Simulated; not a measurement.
Theory: DFT PBE, scalar-relativistic, plane waves, PAW, and for the lanthanide a 4f-in-core norm-conserving potential. Cutoff 690 eV, Γ-centred meshes of about 0.25 Å⁻¹ or finer for metals and 0.3 Å⁻¹ for insulators (2π included), Gaussian smearing. No spin polarisation.

A search over trial structures of Tm2GeF2 gave this relaxed cell.

```yaml
crystal:
  lattice:
    - [4.08337, 0.00000, 0.00000]
    - [-2.04168, 3.53630, 0.00000]
    - [0.00000, 0.00000, 6.39060]
  atoms:
    - { symbol: Tm, position: [0.66667, 0.33333, 0.24350] }
    - { symbol: Tm, position: [0.33333, 0.66667, 0.75650] }
    - { symbol: Ge, position: [0.00000, 0.00000, 0.00000] }
    - { symbol: F, position: [0.33333, 0.66667, 0.40550] }
    - { symbol: F, position: [0.66667, 0.33333, 0.59450] }
```

Wave vectors count in units of this cell's reciprocal vectors.

Q: Does it survive phonon and random-displacement tests?

A: No. The phonons on a 2×2×1 q mesh of the computed 5-atom cell go imaginary, to 50i cm⁻¹ at q = (0.00, -0.50, 0.00). With atoms moved at random and symmetry off, it falls by 17 meV/atom into P-1 (No. 2). Conventional cell: a = 4.083 Å, b = 6.382 Å, c = 7.344 Å, α = 91.0°, β = 91.3°, γ = 92.3°. Around Tm on its first site lie 1 F at 2.23 Å, 1 F at 2.48 Å and 3 Ge at 2.76–2.86 Å; around Tm on its second site lie 4 F at 2.26–2.36 Å and 3 Ge at 2.86–3.01 Å; Ge is surrounded by 6 Tm at 2.76–3.01 Å and 1 F at 3.15 Å; F on its first site is surrounded by 3 Tm at 2.23–2.48 Å; 1 more site not described.

Space group P-1 (No. 2). a = 4.083 Å, b = 6.382 Å, c = 7.344 Å, α = 91.01°, β = 91.35°, γ = 92.25°
```tsv
atom	site	symmetry	x	y	z
Tm	2i	1	0.7023	0.7711	0.0580
Tm	2i	1	0.2595	0.7450	0.5859
Ge	2i	1	0.7722	0.0318	0.7482
F	2i	1	0.3043	0.5637	0.8617
F	2i	1	0.7553	0.5892	0.5517
```

The lanthanide is trivalent by construction, without f bands, f moments or other valences.

Wall-clock times, where recorded: PBE cell relaxation (2 runs, 5 to 10 atoms), 76 s to 4.2 min each on one thread; PBE phonon run, 7.5 min on 3 threads. They ran on AMD EPYC 9R45 (Zen 5). Launch command of the longest: `dft run input.yaml --threads 3 --pin off --max-ram 8448MiB --backend cpu --events-out ev --progress --plain --runs-dir out`. This isn't a like-for-like benchmark. The hosts were shared with other jobs. The program was a development build.
